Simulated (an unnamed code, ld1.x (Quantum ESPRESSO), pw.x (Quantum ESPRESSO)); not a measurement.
# From atom to crystal: ultrasoft potential for Fe (Z = 26)

iron, ultrasoft, made with ld1.x (Quantum ESPRESSO) 7.5 (PBE, scalar-relativistic). Core [Ar], reference 3d6 4s1 4p1. Waves: 4s (bound): rcut 2.10, rcutus 2.40 bohr; 4s channel at 1.1 Ry: rcut 2.10, rcutus 2.40 bohr; 4p (bound): rcut 1.95, rcutus 2.50 bohr; 4p channel at 4.55 Ry: rcut 1.95, rcutus 2.50 bohr; 3d (bound): rcut 1.05, rcutus 1.45 bohr; 3d channel at -0.25 Ry: rcut 1.05, rcutus 1.45 bohr. Local part: all-electron potential smoothed inside 1.95 bohr (lloc = -1). Core correction: none. Augmentation charge: PSQ, inside the norm-conserving radii.

Crystal test: fcc Fe in pw.x 7.5, no spin, 16³ k-points, Fermi–Dirac smearing 0.01 Ry, cutoffs 110/880 Ry. The reference is all-electron LAPW (unnamed code) with the same functional, mesh and smearing; V0 and B0 come from Birch–Murnaghan fits to the pressures at five volumes. Errors are pseudo minus all-electron; Δ is the rms difference of the E(V) curves that follow from these fits, minima aligned, over ±6 % about the mean V0. Mesh and smearing are coarse, so the numbers serve the comparison and aren't converged zero-temperature values; the lattice is a test structure that the element need not adopt. Spin polarisation and strong correlation are left out, which matters for this element.

```tsv
V (Å³/atom)	P all-electron (GPa)	P pseudo (GPa)
9.765	16.73	20.39
10.022	8.01	11.17
10.279	0.43	3.15
10.536	-6.15	-3.80
10.793	-11.87	-9.84
```

All-electron: a0 = 3.453 Å (V0 = 10.29 Å³/atom), B0 = 280.2 GPa.

Pseudopotential: mean pressure error (GPa): +2.79; a0 (Å): 3.464; a0 error (%): +0.31; B0 error (%): +1.2; Δ (meV/atom): 6.0. The largest radius (2.50 bohr) exceeds half the bond length (2.31 bohr), so the spheres overlap, which is one possible source of error among others.

Q: At the middle volume, how do free energy and pressure move when the wave cutoff is lowered (ecutrho held at 880 Ry)?

A:

| cutoff (Ry) | shift of F (meV/atom) | shift of P (GPa) |
| --- | --- | --- |
| 50 | +93.4 | -8.55 |
| 66 | +49.6 | -1.67 |
| 88 | +2.2 | -0.11 |

The run at the middle volume (145 k-points, 8 iterations) took about 21 s on one core of a shared host (Neoverse-V1, 32 threads, 247 GiB, load 12).
